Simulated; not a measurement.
The calculation used an electronic-structure code, DFT PBE, scalar-relativistic, plane waves, PAW. Settings: cutoff 420 eV, Γ-centred meshes spaced at most about 0.3 Å⁻¹, and about 0.25 Å⁻¹ or finer for metals (2π included), Gaussian smearing. Collinear spin in cells that started with moments and kept them past the coarse steps, no spin elsewhere.

Each of these unrelaxed guesses is relaxed in cell and atoms within its symmetry. A guess keeps its type if space group and coordination stay and the shape of the cell changes little (axis ratios within about 15 %, angles within 6°); the volume may change.

1. Bi3Te2S

```
Bi Te S
1.0
     5.80870    0.00000    0.00000
    -2.90435    5.03048    0.00000
     0.00000    0.00000    7.01233
Bi Te S
3 2 1
Cartesian
  0.0000 3.3537 1.2855
  2.9043 1.6768 5.9618
  2.9043 1.6768 4.0014
  0.0000 0.0000 6.5141
  2.9043 1.6768 0.8138
  0.0000 3.3537 3.2318
```

2. SiSn5

```
Si Sn
1.0
     0.00000    4.33122    4.33122
     4.33122    0.00000    4.33122
     4.33122    4.33122    0.00000
Si Sn
1 5
Direct
  0.00000 0.00000 0.00000
  0.25000 0.25000 0.25000
  0.12616 0.62461 0.62461
  0.62461 0.62461 0.62461
  0.62461 0.62461 0.12616
  0.62461 0.12616 0.62461
```

3. HfAl2N3

```
Hf Al N
1.0
     3.37751    0.00000    0.00000
    -1.68875    2.92501    0.00000
     0.00000    0.00000    8.27317
Hf Al N
1 2 3
Direct
  0.00000 0.00000 0.50000
  0.66667 0.33333 0.83333
  0.33333 0.66667 0.16667
  0.33333 0.66667 0.66667
  0.66667 0.33333 0.33333
  0.00000 0.00000 0.00000
```

4. ZrB

```
Zr B
1.0
     4.59854    0.00000    0.00000
     0.00000    4.59854    0.00000
     0.00000    0.00000    2.83786
Zr B
2 2
Direct
  0.00000 0.50000 0.50000
  0.50000 0.00000 0.50000
  0.00000 0.00000 0.50000
  0.00000 0.00000 0.00000
```

5. VMoSe4 (collinear spin from parallel moments)

```
V Mo Se
1.0
     2.50870    0.00000    0.00000
    -1.25435    2.17260    0.00000
     0.00000    0.00000   26.58211
V Mo Se
1 1 4
Direct
  0.00000 0.00000 0.50000
  0.00000 0.00000 0.00000
  0.33333 0.66667 0.04701
  0.33333 0.66667 0.54701
  0.33333 0.66667 0.45299
  0.33333 0.66667 0.95299
```

Question: Which keep their type?

Answer: Guesses 2, 3 and 4 keep their type.

```tsv
guess	kept	start group	end group	V start (Å³/atom)	V end	b/a and c/a, end over start	nearest neighbours start	nearest neighbours end
1	no	P3m1	P3m1	34.2	41.2	1.00, 1.69	Bi 1/2, S 1, Te 1/9	Bi 1/4, S 4, Te 3
2	yes	F-43m	F-43m	27.1	28.0	1.00, 1.00	Si 16, Sn 6/16	Si 16, Sn 6/16
3	yes	P-3m1	P-3m1	13.6	9.6	1.00, 1.03	Al 6, Hf 6, N 6	Al 6, Hf 6, N 6
4	yes	P4/mmm	P4/mmm	15.0	16.9	1.00, 1.13	B 2, Zr 2	B 2, Zr 2
5	no	P-6m2	P-6m2	24.1	25.4	1.00, 0.45	Mo 6, Se 3, V 6	Mo 6, Se 3, V 6
```

Neighbours count within 15 % of an atom's shortest distance; end groups are read at 0.02 Å (0.05 Å in metals).

Weakly bound directions are ill-defined at this level, which has no dispersion term (Bi3Te2S P3m1, VMoSe4 P-6m2). Spin–orbit coupling, which can matter for Bi, Hf and Te, is left out. In Bi3Te2S P3m1 an odd number of electrons in the primitive cell allows no gap without spin; a larger cell or a magnetic state could open one. A magnetic state wasn't ruled out in cells without spin, among them Bi3Te2S P3m1. No Hubbard U is applied to the 3d shell of V. Another magnetic order may lie lower. Cells relaxed within their symmetry can be saddle points.

In counts of neighbours, a slash parts the counts of unlike sites.

Timing: 5 of the runs behind this (PBE cell relaxation; inputs of 4 to 6 atoms) took 35 s to 11 min of wall time each (median 68 s), on one thread of various Arm Neoverse and Intel Xeon processors. Launch command: `dft run input.yaml --threads 1 --pin off --max-ram 2560MiB --backend cpu --events-out ev --progress --plain --runs-dir out`. The hosts were shared with other jobs. The program was a development build.
